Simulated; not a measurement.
# Rb$_{2}$SnBr$_{6}$ in the program, settings compared

Run with:

```bash
dft run input.yaml --threads 1 --pin off --max-ram 2560MiB --backend cpu --events-out ev --progress --plain --runs-dir out
```

input.yaml:

```yaml
crystal:
  lattice:
    - [0.0, 5.182186, 5.182186]
    - [5.182186, 0.0, 5.182186]
    - [5.182186, 5.182186, 0.0]
  atoms:
    - { symbol: Rb, position: [0.25, 0.25, 0.25] }
    - { symbol: Rb, position: [0.75, 0.75, 0.75] }
    - { symbol: Sn, position: [0.0, 0.0, 0.0] }
    - { symbol: Br, position: [0.76, 0.24, 0.24] }
    - { symbol: Br, position: [0.24, 0.76, 0.24] }
    - { symbol: Br, position: [0.24, 0.76, 0.76] }
    - { symbol: Br, position: [0.76, 0.24, 0.76] }
    - { symbol: Br, position: [0.24, 0.24, 0.76] }
    - { symbol: Br, position: [0.76, 0.76, 0.24] }
  symmetry: { tolerance: 0.0003 }
kpoints:
  mp_grid: { grid: [3, 3, 3], shift: [0, 0, 0] }
magnetization:
  spin_polarized: false
scf:
  occupations: { method: fermi_dirac }
hamiltonian:
  pseudopotentials: { kind: paw }
  xc: pbe
basis:
  ecutwfc: 420
output:
  forces: true
  stress: true
  eigenvalues: true
```

Origin of the cell: a known structure type with other elements, at an estimated volume, so it need not be a known compound.

The smearing width isn't typed, so it takes its default of 0.1 eV.

Output of this run (shortened):

```
SCF iter   1: F=—  HF=-29267.919238 eV  Δρ=4.57e-4  dr2=3.88e-4  defer=3
SCF iter   2: F=—  HF=-29267.924687 eV  Δρ=3.55e-4  dr2=4.49e-4  defer=2
SCF iter   3: F=—  HF=-29267.924675 eV  Δρ=2.22e-4  dr2=1.29e-4  defer=2
SCF iter   4: F=—  HF=-29267.924740 eV  Δρ=4.85e-5  dr2=1.05e-5  defer=1
SCF iter   5: F=—  HF=-29267.924583 eV  Δρ=3.33e-5  dr2=5.08e-6  defer=1
SCF iter   6: F=—  HF=-29267.924582 eV  Δρ=1.16e-5  dr2=6.53e-7  defer=1
SCF iter   7: F=-29267.924581 eV  HF=-29267.924582 eV  Δρ=3.15e-6  dr2=5.97e-8
SCF 1 converged in 7 iterations: F = -29267.924581 eV  dr2 = 5.97e-8
SCF converged after 7 iterations
Free energy (F): -29267.924581 eV
Harris-Foulkes:  -29267.924582 eV  (|F-HF|=3.95e-8)
Internal energy: -29267.924550 eV  (E = F + TS)
E sigma→0 (E₀):  -29267.924566 eV
Entropy (-TS):   -0.000031 eV (-0.003 meV/atom)
Fermi energy:    4.713687 eV
--- Per-component energies (eV) ---
  E_band       = -383.712624
  E_kinetic    = 1386.676802
  E_local      = -4089.102893  (includes V_loc(G=0)·N_el)
  E_nonlocal   = 740.962718
  E_hartree    = 1543.016405
  E_xc         = -2234.576543
  E_vxc        = -996.954464  (∫ρ·V_xc dr)
  E_paw        = -22860.624678  (= ΣΔE_a)
  E_vpaw       = -511.334947  (= ΣTr[D̂ρ^β])
  E_aug_tail   = -0.000003  (compensation charges beyond the density's cutoff)
  E_ewald      = -3754.276357
  E_smearing   = -0.000031  (= −TS)
  Σ components = -29267.924581   (vs F -29267.924581, Δ=0.00e0)
--- Forces (eV/Å), atoms counted from 1 ---
  atom   1  Rb     0.000000     0.000000     0.000000
  atom   2  Rb    -0.000000    -0.000000    -0.000000
  atom   3  Sn    -0.000000    -0.000000     0.000000
  atom   4  Br     1.719684    -0.000000    -0.000000
  atom   5  Br     0.000000     1.719684     0.000000
  atom   6  Br    -1.719684     0.000000     0.000000
  atom   7  Br    -0.000000    -1.719684     0.000000
  atom   8  Br    -0.000000    -0.000000     1.719684
  atom   9  Br    -0.000000     0.000000    -1.719684
  max |Σ_I F_I| component: 6.74e-16 eV/Å
--- Stress (GPa, compression-positive) ---
        6.844107       0.000000      -0.000000
       -0.000000       6.844107      -0.000000
        0.000000       0.000000       6.844107
  P = ⅓ Tr σ = 6.8441 GPa (68.441 kbar)
```

The same input was run again with these changes:

1. `scf.eigensolver.kind` default → davidson; `scf.initial_density.chi_scale` default → 0.1
2. `kpoints.mp_grid.grid` [3, 3, 3] → [1, 1, 1]; `scf.mixing.preconditioner` default → kerker_dos; `crystal.symmetry` { tolerance: 0.0003 } → { detect: false }
3. `scf.convergence.dr2_threshold` default → 1.0e-09
4. `accuracy` default → medium

```csv
run,end,SCF iterations,P (GPa),max force component (eV/Å),moment (μB),ΔE(σ→0) (meV/atom)
base,converged,7,6.84,1.720,–,0
1,converged,9,6.84,1.720,–,0.00
2,converged,8,14.24,0.860,–,644.08
3,converged,9,6.84,1.720,–,0.00
4,converged,7,6.84,1.720,–,0.00
```

Energies are compared only where functional, datasets, charge and starting cell are the same.

Not properties of the system: run 2 (too coarse or loose: `kpoints.mp_grid.grid` = [1, 1, 1]).

The base run ran for 4.9 s on 1 thread of Intel(R) Xeon(R) Platinum 8259CL CPU @ 2.50GHz (Skylake/Cascade Lake), on a shared host, peak memory 0.54 GiB, from the program's own first density.
